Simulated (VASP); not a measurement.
## C6H6: relaxation of the atoms with PBE

Molecule: C6H6, in a box.

```xyz
12
Lattice="14.0000 0.0000 0.0000 0.0000 13.0000 0.0000 0.0000 0.0000 12.0000" Properties=species:S:1:pos:R:3 pbc="T T T"
C     5.6084    6.4051    6.0000
C     6.2220    7.6577    6.0000
C     7.6136    7.7526    6.0000
C     8.3916    6.5949    6.0000
C     7.7780    5.3423    6.0000
C     6.3864    5.2474    6.0000
H     4.5242    6.3311    6.0000
H     5.6159    8.5597    6.0000
H     8.0917    8.7285    6.0000
H     9.4758    6.6689    6.0000
H     8.3841    4.4403    6.0000
H     5.9083    4.2715    6.0000
```

```yaml
Program: VASP 6.6.1
Task: relaxation of the atoms
Functional: PBE
Potentials_or_basis: VASP PAW PBE potentials, release 64 (C, H)
Cutoff: 520 eV
k_mesh: 1 × 1 × 1
Occupations: gaussian, width 0.01 eV
Spin: no spin polarisation
Dipole_correction: no
Further_INCAR_settings: ALGO = Fast; EDIFF = 1e-06; IBRION = 2; EDIFFG = -0.005; NSW = 80
```

```
Energy gained by relaxing       : 0.3 meV/atom
Ionic steps                     : 5
Gap between the frontier levels : 5.09 eV
```

Step by step:
```
step  energy change (eV)  largest force (eV/Å)  pressure (GPa)
   1              0.0000                0.1483            0.04
   2             -0.0013                0.2263            0.01
   3             -0.0020                0.1442            0.02
   4             -0.0032                0.0266           -0.01
   5             -0.0033                0.0012           -0.01
```

Final structure:
```
C H
1.0
    14.00000    0.00000    0.00000
     0.00000   13.00000    0.00000
     0.00000    0.00000   12.00000
C H
6 6
Direct
  0.40038 0.49268 0.50000
  0.44431 0.58925 0.50000
  0.54392 0.59656 0.50000
  0.59962 0.50732 0.50000
  0.55569 0.41075 0.50000
  0.45608 0.40344 0.50000
  0.32263 0.48697 0.50000
  0.40084 0.65891 0.50000
  0.57821 0.67193 0.50000
  0.67737 0.51303 0.50000
  0.59916 0.34109 0.50000
  0.42179 0.32807 0.50000
```

Levels at points of the mesh, in eV from the valence-band top:
```
           k point  band 11  band 12  band 13  band 14  band 15  band 16  band 17  band 18  band 19  band 20
(0.00, 0.00, 0.00)    -2.72    -1.88    -1.88     0.00     0.00     5.09     5.09     5.67     6.40     6.49
```

It took 5.9 min on 1 thread of Intel(R) Xeon(R) 6975P-C (Granite Rapids), on a shared host, peak memory 1.8 GiB.
